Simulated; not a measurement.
# ZrSiS (PbFCl type): response to moved atoms and strain

How does ZrSiS (PbFCl type) push back when it is distorted? Each run changes the relaxed cell in one way.

Method: DFT HSE06, scalar-relativistic, plane waves, PAW.

### Step 1. Starting point

Symmetry: P4/nmm, No. 129, tetragonal system. The conventional cell has a = 3.546 Å, b = 3.546 Å, c = 8.050 Å, α = 90.00°, β = 90.00°, γ = 90.00°. Around Zr (site symmetry 4mm) lie 5 S at 2.65 to 2.83 Å and 4 Si at 2.81 Å. Around Si (site symmetry -4m2) lie 4 Si at 2.51 Å and 4 Zr at 2.81 Å. Around S (site symmetry 4mm) lie 5 Zr at 2.65 to 2.83 Å.

Structure file:

```xyz
6
Lattice="3.5457 0.0000 0.0000 0.0000 3.5457 0.0000 0.0000 0.0000 8.0496" Properties=species:S:1:pos:R:3 pbc="T T T"
Zr    1.7729    0.0000    2.1760
Zr    0.0000    1.7729    5.8736
Si    0.0000    0.0000    0.0000
Si    1.7729    1.7729    0.0000
S     1.7729    0.0000    5.0074
S     0.0000    1.7729    3.0422
```

An earlier run on this cell at HSE06 gave -0.26 GPa at 16.867 Å³/atom (6×6×4 mesh).

The changes: atom 6 (S) moved 0.2 Å along z; strain e1 = +0.02, atoms carried along.

### Step 2. Atom 6 (S) moved 0.2 Å along z

Input file input.yaml:

```yaml
crystal:
  lattice:
    - [3.5457456237, 0.0, 0.0]
    - [0.0, 3.5457456237, 0.0]
    - [0.0, 0.0, 8.0496252511]
  atoms:
    - { symbol: Zr, position: [0.5, 0.0, 0.2703227443] }
    - { symbol: Zr, position: [0.0, 0.5, 0.7296772557] }
    - { symbol: Si, position: [0.0, 0.0, 0.0] }
    - { symbol: Si, position: [0.5, 0.5, 0.0] }
    - { symbol: S, position: [0.5, 0.0, 0.6220707318] }
    - { symbol: S, position: [0.0, 0.5, 0.4027751453] }
basis:
  ecutwfc: 420
  ecutrho_ratio: 4
kpoints:
  mp_grid: { grid: [6, 6, 4] }
hamiltonian:
  xc: hse06
scf:
  occupations: { method: gaussian, width: 0.05 }
output:
  forces: true
  stress: true
  eigenvalues: true
  write_density: true
  write_potential: true
  elf: true
  volumetric_format: npy
```

Started as:

```sh
$ dft run input.yaml --threads 8 --pin off --max-ram 14336MiB --backend cpu --events-out ev --progress --plain --runs-dir out
```

Further steps of the session: Strain e1 = +0.02, atoms carried along.

What does the calculation give? Wanted: for each run, change; change of free energy; largest force; largest change of stress.

As calculated:

| change | change of free energy (meV/atom) | largest force (eV/Å) | largest change of stress (GPa) |
| --- | --- | --- | --- |
| atom 6 (S) moved 0.2 Å along z | 31.43 | 1.997 | 0.82 |
| strain e1 = +0.02, atoms carried along | 6.21 | 0.056 | 5.27 |

Moving atom 6 by 0.20 Å meets a restoring force of 1.997 eV/Å along the move, a force constant of about 10.0 eV/Å². The strain e1 = +0.02 changes that stress component by -5.27 GPa (compression positive), a ratio of 264 GPa; that is a secant over a finite strain with the atoms carried along, not the elastic constant. No change lowers the energy by more than 0.5 meV/atom; other distortions weren't tried. The program warned that the SCF threshold is loose for the stress of this hybrid run. For a metal under a hybrid functional this mesh is coarse.

Cost: 3 timed runs behind this (HSE06 single point; inputs of 6 atoms) needed 44 s to 5.2 min of wall time each, on 8 threads of Intel Xeon Platinum 8488C (Sapphire Rapids). The hosts were shared with other jobs. The program was a development build.
